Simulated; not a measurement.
Structure relaxation of NbRe3

Theory: DFT PBE, scalar-relativistic, plane waves, PAW. Cutoff 420 eV, Γ-centred k mesh, Gaussian smearing, no spin polarisation in the final step.

NbRe3 was placed on the Cu3Au (L1_2) structure type (Pm-3m, No. 221), with Nb in place of Au, Re in place of Cu, at a guessed volume.

```yaml
crystal:
  lattice:
    - [3.86198, 0.00000, 0.00000]
    - [0.00000, 3.86198, 0.00000]
    - [0.00000, 0.00000, 3.86198]
  atoms:
    - { symbol: Nb, position: [0.00000, 0.00000, 0.00000] }
    - { symbol: Re, position: [0.00000, 0.50000, 0.50000] }
    - { symbol: Re, position: [0.50000, 0.00000, 0.50000] }
    - { symbol: Re, position: [0.50000, 0.50000, 0.00000] }
```

Cell and atoms relax at zero pressure; the relaxation can't lower the symmetry of the start. After a coarse first stage the cell is made exact in the group found at 0.06 Å.

The zero of energy is the elements' standard structures at the same level; no fitted shifts are applied.

(1) What does it relax into?

(2) What are its volume, energy, density and gap?

Answers

(1) It keeps Pm-3m (No. 221). The result has the Cu3Au (L1_2) structure. Conventional cell: a = 3.979 Å. Nb has 12 Re at 2.81 Å; Re is coordinated by 4 Nb at 2.81 Å and 8 Re at 2.81 Å.

```xyz
4
Lattice="3.9790 0.0000 0.0000 0.0000 3.9790 0.0000 0.0000 0.0000 3.9790" Properties=species:S:1:pos:R:3 pbc="T T T"
Nb    0.0000    0.0000    0.0000
Re    0.0000    1.9895    1.9895
Re    1.9895    0.0000    1.9895
Re    1.9895    1.9895    0.0000
```

(2) The volume per atom is 15.75 Å³, the density is 17.17 g/cm³ and the energy over the elements is 0.12 eV/atom. The gap on the 12×12×12 mesh is 0 eV (a metal).

The final run used a 12×12×12 mesh on its 4-atom cell and 0.10 eV smearing. For metals, differences of a few meV/atom aren't resolved. Spin–orbit coupling is left out. A later test with randomly moved atoms came back to it. The steps took of the order of 29 core-seconds in all.

Cost: 5 runs of about 4.1 core-minutes in all, on Intel Xeon 6975P-C (Granite Rapids) (shared hosts).